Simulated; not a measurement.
The calculation used DFT PBE, scalar-relativistic, plane waves, PAW. All cells share a 420 eV cutoff and Γ-centred k meshes spaced about 0.3 Å⁻¹ or finer (0.25 for metals, 2π included). No spin polarisation.

All energies are static (0 K, no zero-point motion).

Two forms of BCl3 were relaxed alike.

1. Space group P-62c (No. 190), hexagonal, a = 6.659 Å, c = 8.123 Å. Around B lie 3 Cl at 1.75 Å; Cl has 1 B at 1.75 Å.

2. Space group R-3 (No. 148), trigonal, a = 6.575 Å, c = 23.444 Å. B is surrounded by 3 Cl at 1.75 Å; around Cl lies 1 B at 1.75 Å.

Question: Which would you expect to be lower, and how large is the difference?

Answer: They are level within the accuracy (under 1 meV/atom apart). Cell 1 has space group P-62c (No. 190), 39.0 Å³/atom and a gap of 4.74 eV on its mesh; cell 2 has space group R-3 (No. 148), 36.6 Å³/atom and a gap of 4.69 eV. Both come from trial cells of a structure search.

Weakly bound directions are ill-defined at this level, which has no dispersion term (P-62c, R-3), and this can change margins and order among such cells. Kohn–Sham gaps at this level usually fall short of measured ones. With atoms moved at random, cell 1 and cell 2 came back.

Wall times, where recorded: PBE cell relaxation (2 runs, 8 atoms), 39 s to 2.5 min each on one thread; PBE phonon run, 6.6 min on 3 threads. They ran on Intel Xeon Platinum 8375C (Ice Lake). This isn't a like-for-like benchmark. The hosts were shared with other jobs. The program was a development build.
